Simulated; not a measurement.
Single point with r2SCAN, collinear spin. Cutoff 500 eV, PAW datasets, 8×8×8 Γ-centred k mesh, cold filling (width 0.2447 eV).

Computed maps in the lattice plane spanned by b (left to right, 2.86 Å, 9 points from zero) and c (bottom to top, 2.86 Å, 9 points from zero), 90° apart, at height 0.000 along a. The fields are smooth PAW ones with compensation charges, not the true ones near nuclei.

Valence density. Digits on a logarithmic scale: 0 up to 0.03 e/Å³, each further digit a factor of 1.6, 9 from 1.3 e/Å³ up:
```
999666699
997777779
667999976
567999976
567999976
667999976
997777779
999666699
999655699
```

**Question.** The cell is CoN. Which atoms lie within 0.2 Å of this plane, and where (fractions of b and c)?

**Answer.** Co at (0.00, 0.00), N at (0.50, 0.50). The whole cell:
```xyz
4
Lattice="2.0215 4.0430 2.0215 2.0215 0.0000 2.0215 -2.0215 0.0000 2.0215" Properties=species:S:1:pos:R:3 pbc="T T T"
Co    0.0000    0.0000    0.0000
Co    0.0000    2.0215    2.0215
N     0.0000    0.0000    2.0215
N     2.0215    2.0215    2.0215
```

The state carries no moments; the state need not be the lowest.

Origin: a known structure type with other elements, at an estimated volume, so it need not be a known compound. Caveats: the k mesh is coarse if the cell is a metal; wide smearing; atoms or cell far from equilibrium.

Time and hardware: the run behind this (4 atoms in its input) took 6.5 min of wall time on one thread (processor not recorded). The program was a development build.
